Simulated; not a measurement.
Relaxed sheet of GdBi:

```
Gd Bi
1.0
     4.34113    0.00000    0.00000
     0.00000    4.34113    0.00000
     0.00000    0.00000   28.00000
Gd Bi
1 1
Direct
  0.00000 0.00000 0.50001
  0.50000 0.50000 0.49999
```

Theory: DFT PBE+U+D3(BJ), scalar-relativistic, plane waves, PAW. Cutoff 420 eV; k points 10×10×1 on the computed 2-atom cell (Γ-centred); Gaussian smearing, width 0.10 eV; U_eff Gd 6.00 eV on the f shells (Löwdin-orthogonalised atomic orbitals); collinear spin with starting moments 7.8 0.0 μB. No periodic images along c.

Atoms relax at each strain; gaps are the least on the k mesh and, where one was run, the band path; stress is positive in compression; a small gap beside an unstrained semimetal counts as not resolved, since a crossing can lie between the k points. Unstrained, the gap is none (metal or semimetal) and the thickness 0.000 Å.

Q: How does it respond to biaxial strain?

A: 
| strain (%) | ΔE (meV/cell) | σxx (N/m) | σyy (N/m) | gap |
| --- | --- | --- | --- | --- |
| -4 | 165.0 | 3.89 | 3.89 | none (metal or semimetal) |
| -2 | 38.4 | 1.73 | 1.73 | none (metal or semimetal) |
| +2 | 33.5 | -1.35 | -1.35 | none (metal or semimetal) |
| +4 | 125.8 | -2.41 | -2.41 | none (metal or semimetal) |
| +7 | 351.5 | -3.57 | -3.57 | none (metal or semimetal) |

The state reached may not be the lowest one. Spin-orbit coupling is left out, which matters for the bands of heavy elements. The sheet is a generated trial structure of the square type, which may not exist.

The stresses at ±2 % give slopes of 77 (xx) and 77 N/m (yy), which are C11 + C12 and C22 + C12 of the sheet. The energy agrees: (ΔE₊ + ΔE₋)/(ε²·A) with A = 18.85 Å² is 153 N/m, against their sum of 154 N/m. Compression by 2 % costs more than stretching (38 against 33 meV), the usual anharmonicity of bonds.

Wall-clock times with 2 atoms in the input, where recorded: PBE+U+D3(BJ) relaxation (5 runs), 22 to 29 s each; PBE+U+D3(BJ) cell relaxation, 69 s. They ran on 4 threads of Arm Neoverse V2. Launch command: `dft run input.yaml --threads 4 --pin off --max-ram 10240MiB --backend cpu --events-out ev --progress --plain --runs-dir out`. Each time covers all that its run computed. The hosts were shared with other jobs. The program was a development build.
